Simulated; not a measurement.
Cu Kα1 powder pattern (kinematic, no thermal factors).
2θ (°) (relative intensity): 16.05 (2), 19.32 (8), 22.34 (61), 25.22 (8), 27.64 (58), 31.80 (100), 32.43 (95), 37.48 (51), 38.03 (3), 39.21 (28), 39.74 (27), 41.02 (35), 42.62 (35), 45.60 (7), 46.06 (71), 48.65 (15), 50.39 (43), 51.77 (25), 52.81 (1), 54.97 (8), 56.66 (8), 57.07 (8), 59.30 (16), 60.44 (12), 62.98 (10), 63.73 (9), 64.92 (10), 66.45 (12), 66.82 (9), 67.91 (11), 69.59 (5), 70.29 (16), 70.29 (1), 71.07 (5), 71.08 (9), 72.48 (5), 73.41 (7), 75.90 (16), 76.94 (15), 78.55 (7), 79.97 (13), 80.24 (11), 80.30 (7), 80.31 (13), 81.32 (7), 81.82 (4), 84.31 (3), 85.66 (2), 86.55 (5), 88.96 (21)

The pattern is computed from a structure relaxed with DFT PBE, scalar-relativistic, plane waves, PAW. No spin polarisation. Its elements are As, Ga, Te.

Problem. Give the structure.

Solution. Ga2TeAs2.
Space group Cmmm (No. 65). a = 5.623 Å, b = 7.951 Å, c = 5.517 Å, α = 90.00°, β = 90.00°, γ = 90.00°
| atom | site | symmetry | x | y | z |
| --- | --- | --- | --- | --- | --- |
| Ga | 4i | m2m | 0.5000 | 0.6625 | 0.0000 |
| Te | 2c | mmm | 0.5000 | 0.0000 | 0.5000 |
| As | 2b | mmm | 0.5000 | 0.0000 | 0.0000 |
| As | 2d | mmm | 0.0000 | 0.0000 | 0.5000 |

A pattern alone doesn't exclude other cells with like lines; this is the one computed.

Another cell of Ga2TeAs2 relaxed alike, in Cmmm, lies 104 meV/atom lower, so this cell isn't the stable form at this level.

The structure comes from a generated guess; another structure or a mixture of phases may lie lower.

Wall time of the runs with 5 atoms in the input, where recorded: PBE single point, 2.2 min; PBE cell relaxation (2 runs), 2.9 to 6.4 min each. They ran on one thread of Intel Xeon Platinum 8375C (Ice Lake). Launch command: `dft run input.yaml --threads 1 --pin off --max-ram 2560MiB --backend cpu --events-out ev --progress --plain --runs-dir out`. This isn't a like-for-like benchmark. The hosts were shared, so the times are rough. The program was a development build.
